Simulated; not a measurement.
**Two states of EuP**

```yaml
crystal:
  lattice:
    - [5.65870, 2.82935, 2.82935]
    - [2.82935, 5.65870, 2.82935]
    - [2.82935, 2.82935, 5.65870]
  atoms:
    - { symbol: Eu, position: [0.00000, 0.00000, 0.00000] }
    - { symbol: Eu, position: [0.50000, 0.50000, 0.50000] }
    - { symbol: P, position: [0.25000, 0.25000, 0.25000] }
    - { symbol: P, position: [0.75000, 0.75000, 0.75000] }
```

Method: PBE, with U_eff = 2.15 eV on Eu f (all-electron-ortho-atomic projectors); PAW, plane waves to 420 eV, 6×6×6 Γ-centred mesh, fermi-dirac occupations (width 0.1 eV), atoms fixed.

State A: Eu1 up, Eu2 down (collinear spin). State B: Eu1 up, Eu2 up (collinear spin).

Task: Which state is lower, and how do they differ?

Result: State A is lower by 14.5 meV an atom at zero smearing; in free energy at this smearing B lies +12.1 meV an atom from A.

| state | free energy (meV/atom) | largest moment in a small sphere (μB) | net moment (μB/cell) | gap on mesh (eV) | pressure (GPa) | largest force (eV/Å) |
| --- | --- | --- | --- | --- | --- | --- |
| A | 0.0 | 6.49 | 0.01 | metal | 9.1 | 0.02 |
| B | 12.1 | 6.44 | 12.80 | metal | 9.2 | 0.00 |

Origin: a known structure type with other elements, at an estimated volume, so it need not be a known compound. Caveats: the k mesh is coarse if the cell is a metal.

Timing: of two timed runs behind this (inputs of 4 atoms), the shorter took 67 s of wall time and the longer 7.1 min, on one thread of Arm Neoverse V2. Launch command: `dft run input.yaml --threads 1 --pin off --max-ram 2560MiB --backend cpu --events-out ev --progress --plain --runs-dir out`. The hosts were shared with other jobs. The program was a development build.
